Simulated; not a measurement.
Crystal: CoP.

```
Co P
1.0
     2.73911    0.00000    0.00000
     0.00000    2.73911    0.00000
     0.00000    0.00000    2.96042
Co P
1 1
Cartesian
  0.0000 0.0000 0.0000
  1.3696 1.3696 1.4802
```

The cell was built by a generator and needn't be a form met in nature.

Program: an electronic-structure code. Alike in all runs: potentials or basis built-in PAW; spin collinear, ferromagnetic start; cell as given; k mesh 10 × 10 × 9; smearing fermi-dirac 0.05 eV.

**Question.** Order these runs on this cell by their pressure, lowest first.
A. level r2SCAN+U; U Co d U = 5 eV; cutoff (eV) 500; hubbard projectors ortho-atomic (the default); double counting fll (the default)
B. level r2SCAN+U; U Co d U = 6 eV; cutoff (eV) 500; hubbard projectors ortho-atomic (the default); double counting fll (the default)
C. level PBE; cutoff (eV) 420
D. level r2SCAN+U; U Co d U = 1 eV; cutoff (eV) 500; hubbard projectors ortho-atomic (the default); double counting fll (the default)
E. level r2SCAN+U; U Co d U = 4 eV; cutoff (eV) 500; hubbard projectors ortho-atomic (the default); double counting fll (the default)

**Answer.** C (0.0 GPa), D (4.6 GPa), E (10.1 GPa), A (19.1 GPa), B (43.8 GPa).

Caveats: a cell with one magnetic atom can't hold antiferromagnetic order, which such compounds often take; the magnetic or orbital state may not be the lowest (some runs); the PAW data sets come from PBE, with cores solved anew for the run's functional, which leaves a small shift of forces and pressure (some runs); the U is typed as a test and isn't derived for this compound (some runs); the pressure on the cell as given is tens of GPa (some runs).

Not every run made on this cell is shown here.

Run times: 5 timed runs behind this (inputs of 2 atoms) took 6.2 s to 2.7 min of wall time each (median 23 s), on 1 to 2 threads of Arm Neoverse V1 or Intel Xeon at 2.3 GHz. Of these: PBE single point, 6.2 s on one thread. Launch command of the longest: `dft run input.yaml --threads 2 --pin off --max-ram 5632MiB --backend cpu --events-out ev --progress --plain --runs-dir out`. The hosts were shared, so the times are rough. The program was a development build.
